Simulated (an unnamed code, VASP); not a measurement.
**Two plane-wave programs on Mg2Ge**

The input INCAR:

```
SYSTEM = Mg2Ge
ALGO     = Normal         ! electronic algorithm
EDIFF    = 1E-6           ! SCF threshold, eV
EDIFFG   = -0.01          ! ionic threshold
ENCUT    = 600            ! plane-wave cutoff, eV
GGA      = PE             ! functional
IBRION   = 2              ! ionic algorithm
ISIF     = 3              ! what is computed and relaxed
ISMEAR   = 1              ! smearing method
LASPH    = .True.         ! aspherical terms in the spheres
LCHARG   = .False.        ! write CHGCAR
LREAL    = .False.        ! projectors in reciprocal space
LWAVE    = .False.        ! write WAVECAR
NELM     = 80             ! most SCF steps
NSW      = 60             ! ionic steps
PREC     = Accurate       ! precision mode
SIGMA    = 0.0105         ! smearing width, eV
```

The input KPOINTS:

```
k-points
0
Gamma
  5 5 5
  0 0 0
```

The input POSCAR:

```
Mg2Ge
1.0
    0.0000000000      3.2779900000      3.2779900000
    3.2779900000      0.0000000000      3.2779900000
    3.2779900000      3.2779900000      0.0000000000
Mg Ge
2 1
Direct
    0.2500000000      0.2500000000      0.2500000000
    0.7500000000      0.7500000000      0.7500000000
    0.0000000000      0.0000000000      0.0000000000
```

Input for the unnamed code:

```yaml
crystal:
  lattice:
    - [0.0, 3.27799, 3.27799]
    - [3.27799, 0.0, 3.27799]
    - [3.27799, 3.27799, 0.0]
  atoms:
    - { symbol: Mg, position: [0.25, 0.25, 0.25] }
    - { symbol: Mg, position: [0.75, 0.75, 0.75] }
    - { symbol: Ge, position: [0.0, 0.0, 0.0] }
  symmetry: { tolerance: 0.0003 }
kpoints:
  mp_grid: { grid: [5, 5, 5], shift: [0, 0, 0] }
magnetization:
  spin_polarized: false
scf:
  occupations: { method: cold, width: 0.0105 }
hamiltonian:
  pseudopotentials: { kind: paw }
  xc: pbe
basis:
  ecutwfc: 420
output:
  forces: true
  stress: true
  eigenvalues: true
relax:
  max_steps: 40
  cell: {}
```

The cell was built by a generator and needn't be a form met in nature.

Alike in both runs: task relaxation of cell and atoms; functional PBE; k mesh 5 × 5 × 5; no spin polarisation.

|  | VASP | unnamed code |
| --- | --- | --- |
| version | VASP 6.6.1 | unnamed code |
| potentials or method | VASP PAW PBE potentials, release 64 (Mg, Ge_d) | PAW plane waves |
| plane-wave cutoff (eV) | 600 | 420 |
| occupations | methfessel-paxton of order 1, width 0.0105 eV | cold, width 0.0105 eV |
| valence electrons in the cell | 18 | 34 |

The unnamed code gave:

```
gap on the k mesh at the Fermi level, each at its own relaxed structure (eV) : 0.41
relaxed volume (Å³/atom)                                                     : 22.03
relaxed cell length with the largest relative difference (Å)                 : 4.538
energy change over the relaxation (meV/atom)                                 : -14
```

Estimate VASP's values.

gap on the k mesh at the Fermi level, each at its own relaxed structure (eV): 0.40; relaxed volume (Å³/atom): 21.96; relaxed cell length with the largest relative difference (Å): 4.533; energy change over the relaxation (meV/atom): -15.

The two sets of potentials don't hold the same shells in valence.

Caveats: an odd mesh through Γ misses points on the zone boundary, where band edges often lie. As with any semilocal functional, this PBE gap is likely too small.

How long it took:

|  | unnamed code | VASP |
| --- | --- | --- |
| wall time | 3.8 s | not given |
| run on | 1 thread | 1 core |
| processor | Arm Neoverse V2 | Intel Xeon 6975P-C (Granite Rapids) |
| launch command | `dft run input.yaml --threads 1 --pin off --max-ram 2560MiB --backend cpu --events-out ev --progress --plain --runs-dir out` | `mpirun -np 1 vasp_std > vasp.out` |

Each time is that of a single run on a host shared with other jobs, which can slow it. The unnamed code's time covers its whole relaxation, of 4 steps. The unnamed code was a development build. These times show the scale of the cost.
